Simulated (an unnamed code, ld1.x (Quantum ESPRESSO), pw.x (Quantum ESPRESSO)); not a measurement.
## Ag (Z = 47): does the TM potential hold in the solid?

ld1.x (Quantum ESPRESSO) 7.5 input, shortened:

```
&input
   title='Ag', zed=47., rel=1, dft='PBESOL', iswitch=3,
   config='[Kr] 4d10 5s0.5 5p0'
 /
 &inputp
   pseudotype=2, tm=.true., lloc=1,
   nlcc=.false.
 /
3
5S  1  0   0.50   0.00  2.15  2.15  0.0
4D  3  2  10.00   0.00  1.65  1.65  0.0
5P  2  1   0.00   0.00  3.25  3.25  0.0
 &test
   configts(1)='4d10 5s0.5 5p0'
 /
```

Atomic tests: cutoffs needed: 70 Ry and 100 Ry (the cutoffs (Ry, on a coarse ladder) from which the occupation-weighted sum of valence levels, in a spherical-Bessel basis at the reference potential, stays within 10 and 1 mRy of its value at 400 Ry); ghost test: no extra level below or beside the all-electron valence levels (s, d, p, f tested) (spherical-Bessel basis up to 400 Ry, 20 bohr box); configuration tests: 1 of 7 tests not solved or not reliable.

Crystal test: bcc Ag in pw.x 7.5, no spin, 14³ k-points, Fermi–Dirac smearing 0.01 Ry, cutoffs 120/480 Ry. The reference is all-electron LAPW (unnamed code) with the same functional, mesh and smearing; V0 and B0 come from Birch–Murnaghan fits to the pressures at five volumes. Errors are pseudo minus all-electron; Δ is the rms difference of the E(V) curves that follow from these fits, minima aligned, over ±6 % about the mean V0. Mesh and smearing are coarse, so the numbers serve the comparison and aren't converged zero-temperature values; the lattice is a test structure that the element need not adopt.

```
V (Å³/atom)  P all-electron (GPa)  P pseudo (GPa)
     15.943                  6.78           16.67
     16.362                  3.10           11.83
     16.782                 -0.02            7.72
     17.202                 -2.65            4.23
     17.621                 -4.87            1.25
```

All-electron: a0 = 3.226 Å (V0 = 16.78 Å³/atom), B0 = 114.6 GPa.

Pseudopotential: mean pressure error (GPa): +7.87. The pressure does not cross zero within the volumes sampled, so no fit is given. The largest radius (3.25 bohr) exceeds half the bond length (2.64 bohr), so the spheres overlap, which is one possible source of error among others. This is a poor potential for the solid. Atomic configuration tests: 1 of 7 tests not solved or not reliable.

Task: At the middle volume, how do free energy and pressure move when the wave cutoff is lowered (ecutrho kept at four times it)?

Result:

| cutoff (Ry) | shift of F (meV/atom) | shift of P (GPa) |
| --- | --- | --- |
| 54 | +866.5 | -57.12 |
| 72 | +23.0 | -1.06 |
| 96 | +11.0 | -0.26 |

The run at the middle volume (104 k-points, 7 iterations) took about 33 s on one core of a shared host (Neoverse-V1, 32 threads, 247 GiB, load 16).
